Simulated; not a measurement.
What strain does to MgBr2 (fluorite)

Fluorite MgBr2, relaxed with r2SCAN. Space group Fm-3m (No. 225), cubic; a = 6.803 Å in the conventional setting, 26.23 Å³ an atom. Mg has 8 Br at 2.95 Å; Br has 4 Mg at 2.95 Å.

The axes x, y and z are those of this cell:
```xyz
3
Lattice="0.0000 3.4013 3.4013 3.4013 0.0000 3.4013 3.4013 3.4013 0.0000" Properties=species:S:1:pos:R:3 pbc="T T T"
Mg    0.0000    0.0000    0.0000
Br    1.7007    1.7007    1.7007
Br    5.1020    5.1020    5.1020
```

Unstrained: With PBE the valence top lies at X and the conduction bottom at Γ, 1.778 eV higher; the smallest vertical gap, at X, is 2.552 eV. With r2SCAN the valence top lies at X and the conduction bottom at Γ, 2.594 eV higher; the smallest vertical gap, at X, is 3.131 eV. HSE06 gives an indirect gap of 2.839 eV, from X to Γ; the least direct gap is 3.553 eV at X. Meshes: PBE 6×6×6, r2SCAN 6×6×6, HSE06 4×4×4. Strains are changes of length per length, and xy shears are angles. After each strain the atoms were relaxed again with r2SCAN within the symmetry that the strain leaves, so tilts or polar shifts that break it weren't tested; points keep the names that they have in the unstrained zone. One strained cell lies below the unstrained one, which is therefore a saddle: all changes count from an unstable reference. Values at 0 K without nuclear motion; spin polarisation is off, and the phase may be a hypothetical one.

Changes of the least gap in eV (an overlap counts as a negative gap):
```
                                                       strain  volume change (%)  space group     PBE  r2SCAN   HSE06  energy rise, r2SCAN (meV/atom)
epitaxial +3.63 % in the xy plane, free normal strain -0.08 %               +7.3       I4/mmm  -0.418  -0.444  -0.445                            24.2
                            isotropic +1.65 % on every length               +5.0        Fm-3m  -0.143  -0.153  -0.157                             8.0
                 xy shear, engineering strain (angle) -5.73 %               -0.1         Immm  +0.035  +0.034  +0.037                            -4.7
```

Epitaxial +3.63 % in the xy plane, free normal strain -0.08 %. HSE06: the gap goes from 2.839 to 2.394 eV (-0.445 eV). Stress change with r2SCAN, compression positive: xx -3.73, yy -3.73, zz 0.00 GPa.

Isotropic +1.65 % on every length. HSE06: the gap goes from 2.839 to 2.682 eV (-0.157 eV). Stress change with r2SCAN, compression positive: xx -1.86, yy -1.86, zz -1.86 GPa. For HSE06, dE_g/d ln V = -3.2 eV over this step.

Xy shear, engineering strain (angle) -5.73 %. HSE06: the gap goes from 2.839 to 2.876 eV (+0.037 eV). Stress change with r2SCAN, compression positive: xx +0.08, yy +0.08, zz +0.13, xy -0.98 GPa.

Spin-orbit coupling is left out.

The meshes of the hybrids are coarse, so their gaps aren't converged to the digits shown.

Wall-clock times with 3 atoms in the input: PBE single point (4 runs), 0.8 to 2.1 s each; r2SCAN single point (4 runs), 1.7 to 5 s each; HSE06 single point (4 runs), 19 to 36 s each. They ran on 2 to 4 threads (processor not recorded). The times give a sense of scale, and aren't a controlled comparison. The program was a development build.
